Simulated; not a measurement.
ScPt3: pressure and formation energy against volume per atom

Plane-wave density functional theory, PAW datasets, Gaussian smearing 0.05 eV: one cell in which all forces lie under 0.002 eV/angstrom; stress (xx yy zz yz xz xy) and pressure positive in compression; site moments are of spin alone; formation energy from the elements run alike, uncorrected. The results are calculated, by an electronic-structure code.

Cell of the first row (space group Pm-3m, No. 221):
```
ScPt3
1.0
      3.8981     0.0000     0.0000
      0.0000     3.8981     0.0000
      0.0000     0.0000     3.8981
Sc Pt
1 3
Direct
  0.00000 0.00000 0.00000
  0.00000 0.50000 0.50000
  0.50000 0.50000 0.00000
  0.50000 0.00000 0.50000
```

Settings of every row: paw set soft_2; functional PBEsol; spin treatment none; moment partition spheres; spin axis none; wave cutoff 420 eV; k mesh 8x8x8; SCF start atoms; lower state search light; symmetry use detected.

Atom first moment, atom hubbard u: 0 on all atoms.

Limits: formation energy without spin-orbit coupling on heavy elements.

| row | volume per atom (Å³) | pressure (GPa) | formation energy (eV per atom) |
| --- | --- | --- | --- |
| 1 | 14.808 | ? | ? |
| 2 | 15.116 | 4.78 | -1.0583 |
| 3 | 15.277 | 2.21 | -1.0617 |
| 4 | 15.34 | 1.26 | -1.0624 |
| 5 | 15.425 | -0.01 | -1.0627 |
| 6 | 15.426 | -0.02 | -1.0627 |
| 7 | 15.609 | -2.59 | -1.0611 |
| 8 | 15.733 | -4.23 | -1.0584 |
| 9 | 15.768 | -4.67 | -1.0575 |
| 10 | 16.042 | -7.96 | -1.0466 |
| 11 | 16.077 | -8.36 | -1.0448 |

Question: what pressure and formation energy should row 1 give?

Worked fit of pressure. Take u = (V_r/V)^(2/3) − 1 with V_r = 15.518 Å³ an atom, which is twice the finite (Eulerian) strain; such expansions in the strain, on which the Birch-Murnaghan equation of state is built, carry the rest volume and the bulk modulus. The shown rows have u = 0.01765, 0.01049, 0.00772, 0.00402, 0.00397, -0.00389, -0.00913, -0.0106, -0.0219, -0.02332. Least squares give pressure = −1.336 + 326.85 × u + 1106.4 × u² GPa; a straight line predicts inner rows, each left out in turn, worse (root mean square 0.16 against 0.0055 GPa). The rows lie off it by 0.00, 0.00, 0.01, -0.01, 0.00, 0.00, 0.00, 0.01, 0.00, 0.00. The pressure vanishes at u = 0.0040, or V = 15.42 Å³ an atom, and there the bulk modulus at fixed shape and fractions is B = −V dP/dV = (2/3)(1 + u) dP/du = 225 GPa. The withheld row has u = 0.03171, so the fit gives −1.336 + 326.85 × (0.03171) + 1106.4 × (0.03171)² = 10.14 GPa.

The calculation gave 10.23 GPa. The fit lies 0.09 GPa (0.48 % of the column's range) below it; its largest miss of a shown row is 0.01 GPa. This row lies beyond the range of the fit.

Worked fit of formation energy. Take u = (V_r/V)^(2/3) − 1 with V_r = 15.518 Å³ an atom, which is twice the finite (Eulerian) strain; such expansions in the strain, on which the Birch-Murnaghan equation of state is built, carry the rest volume and the bulk modulus. The shown rows have u = 0.01765, 0.01049, 0.00772, 0.00402, 0.00397, -0.00389, -0.00913, -0.0106, -0.0219, -0.02332. Least squares give formation energy = −1.06225 − 0.1966 × u + 23.689 × u² eV per atom; a straight line predicts inner rows, each left out in turn, worse (root mean square 0.0034 against 5.1e-05 eV per atom). The rows lie off it by 0.0000, 0.0000, 0.0000, 0.0000, 0.0000, 0.0000, 0.0001, 0.0000, 0.0000, 0.0000. The withheld row has u = 0.03171, so the fit gives −1.06225 − 0.1966 × (0.03171) + 23.689 × (0.03171)² = -1.0447 eV per atom.

The calculation gave -1.044 eV per atom. The fit lies 0.0007 eV per atom (3.7 % of the column's range) below it; its largest miss of a shown row is 0.0001 eV per atom. This row lies beyond the range of the fit.

Cost: 11 timed runs behind this (PBEsol single point; inputs of 4 atoms) needed 1.3 to 3 s of wall time each (median 2.1 s), on 2 to 4 threads of Arm Neoverse V1 (where recorded). Launch command of the longest: `dft run input.yaml --threads 2 --pin off --max-ram 2662MiB --backend cpu --events-out ev --progress --plain --runs-dir out`. Some hosts were shared, and the program was a development build.
